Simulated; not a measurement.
Molecular dynamics on a 2×2×2 supercell (16 atoms) of NaCl (zincblende), relaxed with r2SCAN. Forces come from PBEsol: Langevin thermostat and barostat (NPT), 450 K, steps of 3 fs. Spin polarisation is off, nuclei are classical, and the run is far too short for thermal averages. The structure comes from a prototype and may be hypothetical.

```yaml
crystal:
  lattice:
    - [0.0, 6.174545555, 6.174545555]
    - [6.174545555, 0.0, 6.174545555]
    - [6.174545555, 6.174545555, 0.0]
  atoms:
    - { symbol: Na, position: [0.0, 0.0, 0.0] }
    - { symbol: Cl, position: [0.125, 0.125, 0.125] }
    - { symbol: Na, position: [0.0, 0.0, 0.5] }
    - { symbol: Cl, position: [0.125, 0.125, 0.625] }
    - { symbol: Na, position: [0.0, 0.5, 0.0] }
    - { symbol: Cl, position: [0.125, 0.625, 0.125] }
    - { symbol: Na, position: [0.0, 0.5, 0.5] }
    - { symbol: Cl, position: [0.125, 0.625, 0.625] }
    - { symbol: Na, position: [0.5, 0.0, 0.0] }
    - { symbol: Cl, position: [0.625, 0.125, 0.125] }
    - { symbol: Na, position: [0.5, 0.0, 0.5] }
    - { symbol: Cl, position: [0.625, 0.125, 0.625] }
    - { symbol: Na, position: [0.5, 0.5, 0.0] }
    - { symbol: Cl, position: [0.625, 0.625, 0.125] }
    - { symbol: Na, position: [0.5, 0.5, 0.5] }
    - { symbol: Cl, position: [0.625, 0.625, 0.625] }
kpoints:
  mp_grid: { grid: [2, 2, 2] }
hamiltonian:
  xc: pbesol
scf:
  occupations: { method: fermi_dirac, width: 0.039 }
md:
  ensemble: npt_langevin
  temperature: 450
  timestep: 3.0
  n_steps: 40
  initial_velocities: maxwell_boltzmann
  seed: 4052
```

Run as `dft run input.yaml --threads 4 --pin off --max-ram 3686MiB --backend cpu --events-out ev --progress --plain --runs-dir out`. Wall time 4.5 min on 4 threads of Arm Neoverse N1, on a shared host; peak host memory 1.4 GiB.

```
step  t (fs)  T (K)  free energy F from step 0 (meV/atom)  kinetic energy (meV/atom)  pressure (GPa)  volume (Å³/atom)  largest force (eV/Å)
   0       0    422                                   0.0                       54.5            0.24             29.43                  0.00
   1       3    396                                   0.5                       51.2            0.23             29.43                  0.11
   2       6    394                                   2.0                       50.9            0.25             29.44                  0.23
   3       9    406                                   4.4                       52.4            0.28             29.45                  0.36
   4      12    384                                   7.7                       49.6            0.31             29.47                  0.50
   5      15    392                                  11.7                       50.7            0.37             29.48                  0.64
   6      18    368                                  16.1                       47.6            0.40             29.51                  0.75
   7      21    312                                  20.7                       40.3            0.43             29.54                  0.83
   8      24    264                                  25.2                       34.1            0.46             29.56                  0.91
   9      27    231                                  29.1                       29.9            0.48             29.59                  0.95
  10      30    261                                  32.5                       33.8            0.52             29.62                  0.94
  11      33    272                                  35.7                       35.2            0.54             29.67                  0.92
  12      36    240                                  38.4                       31.1            0.52             29.72                  0.98
  13      39    199                                  40.2                       25.7            0.48             29.79                  1.00
  14      42    210                                  40.9                       27.2            0.46             29.84                  1.01
  15      45    231                                  40.6                       29.8            0.43             29.88                  1.00
  16      48    276                                  39.5                       35.7            0.41             29.91                  0.97
  17      51    281                                  37.9                       36.3            0.36             29.94                  0.92
  18      54    256                                  36.5                       33.1            0.29             29.98                  0.85
  19      57    256                                  35.2                       33.1            0.24             30.03                  0.80
  20      60    298                                  33.9                       38.5            0.20             30.07                  0.75
  21      63    348                                  32.6                       45.0            0.18             30.10                  0.70
  22      66    349                                  31.6                       45.1            0.13             30.12                  0.65
  23      69    358                                  30.8                       46.3            0.10             30.15                  0.60
  24      72    411                                  30.1                       53.2            0.09             30.17                  0.62
  25      75    443                                  29.6                       57.2            0.07             30.18                  0.64
  26      78    496                                  29.4                       64.1            0.07             30.20                  0.68
  27      81    499                                  29.9                       64.5            0.05             30.21                  0.72
  28      84    476                                  31.0                       61.5            0.03             30.22                  0.75
  29      87    468                                  32.1                       60.4            0.03             30.23                  0.77
  30      90    420                                  33.0                       54.2            0.00             30.21                  0.76
  31      93    437                                  33.9                       56.5            0.01             30.19                  0.70
  32      96    413                                  34.8                       53.4           -0.01             30.17                  0.64
  33      99    377                                  35.9                       48.8           -0.03             30.14                  0.63
  34     102    388                                  37.0                       50.1           -0.03             30.11                  0.61
  35     105    397                                  38.4                       51.4           -0.03             30.08                  0.59
  36     108    417                                  39.9                       53.9           -0.01             30.05                  0.57
  37     111    392                                  41.5                       50.7           -0.01             30.01                  0.60
  38     114    423                                  43.7                       54.7            0.03             29.96                  0.66
  39     117    424                                  46.6                       54.9            0.08             29.89                  0.71
  40     120    401                                  49.8                       51.8            0.12             29.81                  0.75
```

The temperature starts at 422 K, is lowest at step 13 (199 K, 39 fs) and ends at 401 K. The atoms start on their lattice sites with kinetic energy alone, so much of it first passes into potential energy.

Positions (Å) and forces (eV/Å) at step 40:
```
cell (Å): 0.000 6.202 6.202; 6.202 0.000 6.202; 6.202 6.202 0.000
Na   0.290   0.082   0.123    -0.255  -0.169  -0.146
Cl   1.708   1.768   1.634    -0.043  -0.310  -0.008
Na   3.011   3.166  -0.161     0.296  -0.044   0.017
Cl   4.545   4.629   1.463     0.107   0.327  -0.035
Na   2.837  -0.206   3.309    -0.127   0.278   0.049
Cl   4.713   1.202   4.523    -0.273  -0.115   0.487
Na   5.809   2.901   3.028     0.028   0.094  -0.314
Cl   7.400   4.291   4.500     0.080   0.328   0.400
Na  -0.012   3.188   2.871    -0.274   0.196   0.364
Cl   1.815   4.762   4.513    -0.709   0.076  -0.115
Na   3.197   6.446   3.296     0.274   0.068  -0.437
Cl   4.931   7.714   4.844    -0.036   0.278  -0.194
Na   2.565   3.003   6.042     0.596  -0.264   0.239
Cl   4.095   4.641   7.807     0.546  -0.402  -0.311
Na   6.134   5.985   6.478    -0.129  -0.059  -0.119
Cl   7.679   7.733   7.808    -0.080  -0.283   0.124
```
